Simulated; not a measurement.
**Is this Cd2HgTe3 stable against decomposition?**

Level of theory: DFT PBE, scalar-relativistic, plane waves, PAW. Settings: cutoff 420 eV, Γ-centred meshes spaced at most about 0.3 Å⁻¹, and about 0.25 Å⁻¹ or finer for metals (2π included), Gaussian smearing. No spin polarisation.

The zero of energy is the elements' standard structures at the same level; no fitted shifts are applied. The references include crystalline Hg.

All energies are static (0 K, no zero-point motion). For metals, differences of a few meV/atom aren't resolved. Spin–orbit coupling, which can matter for Hg and Te, is left out. The reference form of Te is held partly by dispersion forces, which this level lacks.

The competitors are the elements and 9 reference phases of this chemical system (from databases or known types, among them Cd2Hg, Cd3Hg, CdHg, CdHg2, CdHg3, CdHgTe2, CdTe, HgTe), relaxed at the same level; other known phases may be missing.

The candidate was reached from: Cd and Hg ordered on zinc blende sites.

```cif
data_structure
_symmetry_space_group_name_H-M 'P 1'
_symmetry_Int_Tables_number 1
_cell_length_a 10.4729
_cell_length_b 10.4729
_cell_length_c 10.4729
_cell_angle_alpha 154.109
_cell_angle_beta 154.109
_cell_angle_gamma 36.941
_cell_volume 218.71
loop_
_atom_site_label
_atom_site_type_symbol
_atom_site_fract_x
_atom_site_fract_y
_atom_site_fract_z
_atom_site_occupancy
Cd1 Cd 0.66686 0.66686 0.00000 1
Cd2 Cd 0.33314 0.33314 0.00000 1
Hg1 Hg 0.00000 0.00000 0.00000 1
Te1 Te 0.58395 0.08395 0.50000 1
Te2 Te 0.25000 0.75000 0.50000 1
Te3 Te 0.91605 0.41605 0.50000 1
```

Problem. Is it stable, and against what?

Solution. Too close to call. Its formation energy is -0.365 eV/atom. The lowest competing mixture at this composition is this:

| phase | space group | source | share of atoms | ΔE_f (eV/atom) |
| --- | --- | --- | --- | --- |
| CdTe | F-43m (No. 216) | COD | 0.6667 | -0.464 |
| HgTe | F-43m (No. 216) | Materials Project | 0.3333 | -0.175 |

The mixture lies at -0.368 eV/atom, and the candidate lies level with it within the noise. The candidate matches no cell in the subsets of the Crystallography Open Database and the Materials Project at hand.
